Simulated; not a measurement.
TaNO at a changed volume — 14N nuclear quadrupole resonance

Cell: an entry of the Crystallography Open Database (COD), relaxed with PBE at fixed cell and then changed (volume scaled by 1.06, ions relaxed).

Space group P2_1/c (No. 14); a = 5.0879, b = 5.1490, c = 5.3020 Å, β = 99.80°.

| site | Wyckoff | site symmetry | x | y | z |
| --- | --- | --- | --- | --- | --- |
| Ta | 4e | 1 | 0.2925 | 0.0486 | 0.2183 |
| N | 4e | 1 | 0.4507 | 0.7563 | 0.4733 |
| O | 4e | 1 | 0.0610 | 0.3227 | 0.3515 |

One atom of each set is listed.

Computed with an electronic-structure code: DFT, PBE, plane waves and PAW, scalar-relativistic, 420 eV cutoff, Γ-centred 6×6×6 k-points, Fermi–Dirac smearing 0.02 eV.

14N: I = 1, Q = 20.44 mb (year-2017 value). Static lattice, zero field.

(1) At which frequencies do the 14N NQR lines lie?

## Answers

(1) For I = 1 the lines are ν± = (3/4)|C_Q|(1 ± η/3) and ν₀ = |C_Q|η/2.

```
site  atoms  V_zz (10²¹ V/m²)  C_Q (MHz)     η  line frequencies (MHz)
   N      4              1.36      0.673  0.16    0.0547, 0.477, 0.532
```

Without spin–orbit coupling the gradients at and beside Ta can be off by some per cent, at some sites by more. At this changed cell the PBE pressure is -11 GPa.

The relaxation (7 steps) took 70 s of wall time (4.5 min of CPU time) and 0.91 GiB at its peak, on 4 threads of Arm Neoverse V1 (aarch64; 8 cores open to the job, memory cap 8.0 GiB, no GPU), a shared host with a load of 0.5 a core.
